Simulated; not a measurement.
All numbers below come from an electronic-structure code, DFT PBE, scalar-relativistic, plane waves, PAW. All cells share a 420 eV cutoff and Γ-centred k meshes spaced at most about 0.3 Å⁻¹ (about 0.25 or finer for metals, 2π included). No spin polarisation in the final relaxations.

These are static total energies at zero pressure.

Two relaxed structures of CdHg₃O₄:

A.

```
CELL_PARAMETERS angstrom
4.88673 0.00000 0.00000
0.00000 4.88673 0.00000
0.00000 0.00000 4.88673
ATOMIC_POSITIONS crystal
Cd 0.00000 0.00000 0.00000
Hg 0.50000 0.00000 0.50000
Hg 0.50000 0.50000 0.00000
Hg 0.00000 0.50000 0.50000
O 0.00000 0.50000 0.00000
O 0.50000 0.50000 0.50000
O 0.00000 0.00000 0.50000
O 0.50000 0.00000 0.00000
```

B.

```
CELL_PARAMETERS angstrom
3.37774 -5.13361 0.00000
3.37774 5.13361 0.00000
0.00000 0.00000 3.40173
ATOMIC_POSITIONS crystal
Cd 0.00000 0.00000 0.50000
Hg 0.00000 0.50000 0.00000
Hg 0.50000 0.50000 0.50000
Hg 0.50000 0.00000 0.00000
O 0.74343 0.74343 0.00000
O 0.77586 0.22414 0.50000
O 0.22414 0.77586 0.50000
O 0.25657 0.25657 0.00000
```

Problem. Which placement of the atoms is lower in energy, and by how much?

Solution. They are level within the accuracy (5 meV/atom apart, with B the lower in these runs). The two share one framework of sites and differ in which element sits where. A has Cd and Hg ordered on rock salt sites, space group Pm-3m (No. 221), 14.6 Å³/atom and no gap on its mesh; B has Cd and Hg ordered on rock salt sites, space group Cmmm (No. 65), 14.7 Å³/atom and no gap. Counting O atoms around Cd and Hg (those within 1.25 times the shortest such distance or 1.15 times the sum of covalent radii, 1.27 where that leaves under three; a plus sign parts nearer from farther groups; the shortest distance is added where it exceeds 1.18 times the sum of covalent radii; a slash parts the counts of unlike sites), A has Cd 6, Hg 6 from 2.4 Å and B has Cd 6, Hg 4+2 from 2.4 Å/6 from 2.4 Å. In A, around Cd lie 6 O at 2.44 Å; Hg has 6 O at 2.44 Å; O on a site of symmetry 4/mmm is surrounded by 2 Cd at 2.44 Å and 4 Hg at 2.44 Å; 1 more site not described. In B, around Cd lie 6 O at 2.30–2.43 Å; Hg on a site of symmetry 2/m has 4 O at 2.41 Å and 2 O at 2.57 Å; O on a site of symmetry 2mm is surrounded by 2 Hg at 2.37 Å, 2 Cd at 2.43 Å and 2 Hg at 2.57 Å; 2 more sites not described. Both come from invented guesses.

The k mesh leaves some 4 meV/atom of noise in the energy of each metallic cell. These runs have no spin–orbit coupling, which can matter for Hg. Cells relaxed within their symmetry can be saddle points.

Time and hardware: of two of the runs behind this (PBE cell relaxation; inputs of 8 atoms), the shorter took 2.2 min of wall time and the longer 31 min, on one thread of Intel Xeon at 2.5 GHz (Skylake/Cascade Lake). Launch command: `dft run input.yaml --threads 1 --pin off --max-ram 2560MiB --backend cpu --events-out ev --progress --plain --runs-dir out`. The hosts were shared, and the program was a development build.
